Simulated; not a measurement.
**Equation of state of silicon, dhcp**

All numbers below come from DFT, revPBE, plane waves (420 eV) with PAW, scalar-relativistic. The PAW files were generated under PBE, with cores re-solved for the functional.

The cell is scaled uniformly from the relaxed one, with fractional coordinates and shape fixed. Energies are extrapolated to zero smearing, pressures are those at the given smearing. Magnetic state: spin not included.

| V (Å³/atom) | E − E₀ (meV/atom) | P (GPa) |
| --- | --- | --- |
| 12.824 | 66.7 | 13.97 |
| 13.407 | 27.1 | 8.23 |
| 13.990 | 6.1 | 3.65 |
| 14.573 | 0.0 | -0.05 |
| 15.156 | 6.1 | -3.06 |
| 15.739 | 22.1 | -5.47 |
| 16.322 | 45.9 | -7.39 |

Question: Fit a third-order Birch-Murnaghan equation.

Answer: V₀ = 14.55 Å³/atom, B₀ = 84 GPa, B₀′ = 4.3.

Time and hardware: 7 timed runs behind this (revPBE equation of state; inputs of 4 atoms) took 1.7 to 2.4 s of wall time each (median 2.1 s), on 2 threads of Arm Neoverse V2. The hosts were shared with other jobs. The program was a development build.
